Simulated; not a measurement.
# YAlPt: from a trial structure to a relaxed crystal

Level of theory: DFT PBE, scalar-relativistic, plane waves, PAW. Cutoff 420 eV, Γ-centred k mesh, Gaussian smearing, no spin polarisation in the final step.

The start is a random cell of YAlPt with space group Cmme (No. 67), drawn with lower limits on the distances.

```xyz
6
Lattice="2.6046 -4.9313 0.0000 2.6046 4.9313 0.0000 0.0000 0.0000 5.8244" Properties=species:S:1:pos:R:3 pbc="T T T"
Y     0.0000    0.0000    2.9122
Y     2.6046    0.0000    2.9122
Al    0.0000    0.0000    0.0000
Al    2.6046    0.0000    0.0000
Pt    2.6046   -2.4656    1.9415
Pt    2.6046    2.4656    3.8829
```

Steps on the 4×4×4 mesh (6 atoms). 11 of 11 steps are shown, and the free energy counts from the last. Trial steps that were taken back and renewals of the plane-wave basis can be among the rows.

| step | ΔF (meV/atom) | V (Å³/atom) | P (GPa) | largest force component (eV/Å) |
| --- | --- | --- | --- | --- |
| 1 | 654.3 | 24.94 | 2.54 | 0.486 |
| 2 | 509.1 | 25.76 | 0.61 | 1.260 |
| 3 | 358.4 | 25.73 | -0.39 | 1.552 |
| 4 | 192.1 | 25.43 | -0.79 | 1.507 |
| 5 | 37.5 | 25.22 | -0.17 | 0.591 |
| 6 | 25.1 | 25.08 | 2.97 | 0.899 |
| 7 | 9.5 | 26.67 | -1.10 | 0.134 |
| 8 | 4.6 | 25.84 | 0.10 | 0.019 |
| 9 | 0.7 | 25.84 | 0.37 | 0.022 |
| 10 | 0.0 | 26.11 | 0.07 | 0.000 |
| 11 | 0.0 | 26.11 | 0.07 | 0.000 |

A final relaxation ran on a 8×8×6 mesh. The relaxed crystal, Cmme (No. 67):

Space group Cmme (No. 67). a = 6.014 Å, b = 7.929 Å, c = 6.570 Å, α = 90.00°, β = 90.00°, γ = 90.00°
```tsv
atom	site	symmetry	x	y	z
Y	4d	2/m..	0.0000	0.0000	0.5000
Al	4c	2/m..	0.0000	0.0000	0.0000
Pt	4g	mm2	0.5000	0.7500	0.2042
```

* Volume per atom: 26.11 Å³
* Density: 6.59 g/cm³
* Energy over the elements: -0.03 eV/atom
* Gap on the 8×8×6 mesh: 0 eV (a metal)

Energies over the elements count from the elements' standard structures at the same level, with no empirical corrections.

The final run used a 8×8×6 mesh on its 6-atom cell and 0.10 eV smearing. For metals, differences of a few meV/atom aren't resolved. Spin–orbit coupling is left out.

A structure relaxed within its symmetry needn't be a true minimum.

Cost: 2 runs of about 3.1 core-minutes in all, on Arm Neoverse V2 (shared hosts).